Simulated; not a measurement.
Structure: MgCdF4 on the sites of the fluorite structure (relaxed group P4/mmm), at its r2SCAN minimum. Space group P4/mmm (No. 123), tetragonal; conventional cell a = 3.634 Å, c = 5.248 Å, 11.55 Å³ an atom. Mg has 8 F at 2.19 Å; F has 2 Mg at 2.19 Å and 2 Cd at 2.30 Å; Cd has 8 F at 2.30 Å.

```
CELL_PARAMETERS angstrom
3.63404 0.00000 0.00000
0.00000 3.63404 0.00000
0.00000 0.00000 5.24773
ATOMIC_POSITIONS crystal
Mg 0.00000 0.00000 0.00000
F 0.00000 0.50000 0.76843
F 0.00000 0.50000 0.23157
Cd 0.50000 0.50000 0.50000
F 0.50000 0.00000 0.23157
F 0.50000 0.00000 0.76843
```

4 runs of the program on this cell differ in the functional (and in the settings that go with it). Levels are in eV from each run's valence top; v1 is the last filled band, c1 the first empty one.

Run A, mean stress +1.1 GPa (compression positive):
```
point     v2     v1     c1     c2
    Γ  -0.23  -0.23   6.90  13.19
    X  -0.53  -0.34  10.11  11.22
    M  -0.37  -0.17  11.22  13.35
    Z  -0.45  -0.33   8.50  10.44
    R  -0.84  -0.74  10.53  11.83
    A  -0.61   0.00  11.57  14.33
```

Run B, mean stress +1.3 GPa (compression positive):
```
point     v2     v1     c1     c2
    Γ  -0.23  -0.23   6.14  12.41
    X  -0.53  -0.34   9.32  10.44
    M  -0.37  -0.17  10.43  12.58
    Z  -0.45  -0.33   7.72   9.67
    R  -0.84  -0.74   9.74  11.06
    A  -0.61   0.00  10.78  13.56
```

Run C, mean stress +5.3 GPa (compression positive):
```
point     v2     v1    c1     c2
    Γ  -0.21  -0.21  4.01  10.04
    X  -0.47  -0.33  7.01   8.33
    M  -0.36  -0.16  7.99  10.29
    Z  -0.42  -0.29  5.57   7.49
    R  -0.77  -0.68  7.39   8.98
    A  -0.58   0.00  8.31  11.44
```

Run D, mean stress 0.0 GPa (compression positive):
```
point     v2     v1    c1     c2
    Γ  -0.21  -0.21  4.73  11.05
    X  -0.48  -0.34  7.82   8.96
    M  -0.36  -0.17  8.91  11.24
    Z  -0.43  -0.30  6.25   8.33
    R  -0.78  -0.69  8.23   9.51
    A  -0.60   0.00  9.22  11.88
```

Task: Match the runs to PBE, r2SCAN, HSE06, PBE0.

Result: A is PBE0, B is HSE06, C is PBE, D is r2SCAN. In order of the gap: PBE 4.01, r2SCAN 4.73, HSE06 6.14, PBE0 6.90 eV. The stress vanishes for r2SCAN, which relaxed the cell.

Spin-unpolarised throughout. Whether this structure exists isn't addressed.

Spin-orbit coupling is left out.

The stress of a hybrid is loosely converged in these runs.

The meshes of the hybrids are coarse, so their gaps aren't converged to the digits shown.

Wall time of the runs with 6 atoms in the input: PBE band structure, 4 s; r2SCAN single point, 7.2 s; r2SCAN relaxation, 16 s; PBE relaxation, 17 s; PBE0 single point, 36 s; HSE06 single point, 36 s. They ran on 4 threads of Arm Neoverse V1. Launch command: `dft run input.yaml --threads 4 --pin off --max-ram 6451MiB --backend cpu --events-out ev --progress --plain --runs-dir out`. The times give a sense of scale, and aren't a controlled comparison. The hosts were shared, so the times are rough. The program was a development build.
